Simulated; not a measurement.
## What hybrid functionals make of YC2

```cif
data_structure
_symmetry_space_group_name_H-M 'I4/mmm'
_symmetry_Int_Tables_number 139
_cell_length_a 3.6768
_cell_length_b 3.6768
_cell_length_c 6.1892
_cell_angle_alpha 90.000
_cell_angle_beta 90.000
_cell_angle_gamma 90.000
_cell_volume 83.67
loop_
_atom_site_label
_atom_site_type_symbol
_atom_site_symmetry_multiplicity
_atom_site_Wyckoff_symbol
_atom_site_fract_x
_atom_site_fract_y
_atom_site_fract_z
_atom_site_occupancy
Y1 Y 2 a 0.00000 0.00000 0.00000 1
C1 C 4 e 0.00000 0.00000 0.39492 1
```

All runs: unnamed code, plane waves and PAW, scalar-relativistic (no spin–orbit coupling), 8×8×8 k-mesh, Gaussian smearing of 0.05 eV, no spin polarisation. Semilocal reference PBE: gap zero (metallic on this mesh), pressure 0.1 GPa. The hybrids carry no U.

What gap and pressure does r2SCAN50 give at this geometry?

Gap zero (metallic on this mesh), pressure -4.2 GPa.

And the other functionals?


| functional | gap | pressure (GPa) | stress xx / yy / zz (GPa) | cutoff (eV) | core-seconds |
| --- | --- | --- | --- | --- | --- |
| PBE0-type hybrid with an exact-exchange fraction of 0.3 | zero (metallic on this mesh) | -2.8 | -0.9 / -0.9 / -6.6 | 420 | 160 |
| HSE06-type hybrid with a screening parameter of 0.4 Å⁻¹ | zero (metallic on this mesh) | -1.8 | -0.3 / -0.3 / -4.8 | 420 | 120 |
| HSE06 | zero (metallic on this mesh) | -2.3 | -0.6 / -0.6 / -5.6 | 420 | 120 |
| PBE0-type hybrid with an exact-exchange fraction of 0.2 | zero (metallic on this mesh) | -1.8 | -0.4 / -0.4 / -4.7 | 420 | 150 |
| HSE06-type hybrid with a screening parameter of 0.3 Å⁻¹ | zero (metallic on this mesh) | -2.1 | -0.5 / -0.5 / -5.3 | 420 | 110 |
| r2SCAN50 | zero (metallic on this mesh) | -4.2 | -0.9 / -0.9 / -11.0 | 500 | 200 |
| r2SCAN0 | zero (metallic on this mesh) | -2.5 | -0.4 / -0.4 / -6.7 | 500 | 230 |

On shared hosts the hybrid runs at the reference's cutoff took roughly 31 to 42 times the core time of the semilocal one on the same mesh, with some more bands.

Caveats: at least one run has a pressure over 8 GPa or diagonal stresses over 5 GPa apart; core times come from shared hosts and scatter; exact exchange suits metals badly: it thins the states at the Fermi level; filled bands differ between k-points; gaps are read on a coarse mesh; in at least one run the atoms feel forces of over 1 eV/Å; stress loosely converged; the mesh of this hybrid run is coarse for a metal.

Hardware for the timed runs behind this: 4 threads of Arm Neoverse V1. The machines were shared, and the program was a development build.
